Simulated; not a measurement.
Structure: ZnSiAs2, ordered on the zincblende lattice (I-42d) with 8 atoms a cell, at its r2SCAN minimum. The symmetry is I-42d (No. 122, tetragonal); a = 5.604 Å, c = 10.930 Å in the conventional setting, 21.46 Å³ an atom. Around Zn lie 4 As at 2.45 Å; around As lie 2 Si at 2.37 Å and 2 Zn at 2.45 Å; around Si lie 4 As at 2.37 Å.

```
CELL_PARAMETERS angstrom
-2.80215 2.80215 5.46513
2.80215 -2.80215 5.46513
2.80215 2.80215 -5.46513
ATOMIC_POSITIONS crystal
Zn 0.00000 0.00000 0.00000
As 0.37500 0.38786 0.51286
Zn 0.75000 0.25000 0.50000
As 0.13786 0.62500 0.01286
Si 0.50000 0.50000 0.00000
As 0.87500 0.86214 0.48714
Si 0.25000 0.75000 0.50000
As 0.61214 0.12500 0.98714
```

4 runs of the program on this cell differ in the functional (and in the settings that go with it). Levels are in eV from each run's valence top; v1 is the last filled band, c1 the first empty one.

Run A, mean stress +2.5 GPa (compression positive):

| point | v4 | v3 | v2 | v1 | c1 | c2 |
| --- | --- | --- | --- | --- | --- | --- |
| Γ | -2.40 | -0.13 | -0.13 | 0.00 | 1.15 | 1.16 |
| X | -1.14 | -1.14 | -0.64 | -0.64 | 1.24 | 1.24 |
| P | -1.13 | -1.13 | -1.02 | -1.02 | 2.08 | 2.08 |

Run B, mean stress +0.7 GPa (compression positive):

| point | v4 | v3 | v2 | v1 | c1 | c2 |
| --- | --- | --- | --- | --- | --- | --- |
| Γ | -2.60 | -0.13 | -0.13 | 0.00 | 1.77 | 2.08 |
| X | -1.23 | -1.23 | -0.70 | -0.70 | 2.01 | 2.01 |
| P | -1.20 | -1.20 | -1.09 | -1.09 | 2.83 | 2.83 |

Run C, mean stress 0.0 GPa (compression positive):

| point | v4 | v3 | v2 | v1 | c1 | c2 |
| --- | --- | --- | --- | --- | --- | --- |
| Γ | -2.49 | -0.13 | -0.13 | 0.00 | 1.43 | 1.66 |
| X | -1.18 | -1.18 | -0.67 | -0.67 | 1.61 | 1.61 |
| P | -1.16 | -1.16 | -1.04 | -1.04 | 2.41 | 2.41 |

Run D, mean stress +0.5 GPa (compression positive):

| point | v4 | v3 | v2 | v1 | c1 | c2 |
| --- | --- | --- | --- | --- | --- | --- |
| Γ | -2.66 | -0.13 | -0.13 | 0.00 | 2.42 | 2.68 |
| X | -1.25 | -1.25 | -0.72 | -0.72 | 2.64 | 2.64 |
| P | -1.23 | -1.23 | -1.11 | -1.11 | 3.48 | 3.48 |

Q: Match the runs to PBE, r2SCAN, HSE06, PBE0.

A: A is PBE, B is HSE06, C is r2SCAN, D is PBE0. In order of the gap: PBE 1.15, r2SCAN 1.43, HSE06 1.77, PBE0 2.42 eV. The stress vanishes for r2SCAN, which relaxed the cell.

These are computed values for a spin-unpolarised cell that may be hypothetical; none is a measurement.

The runs are scalar-relativistic, without spin-orbit coupling.

The program warns that its thresholds are loose for a hybrid's stress.
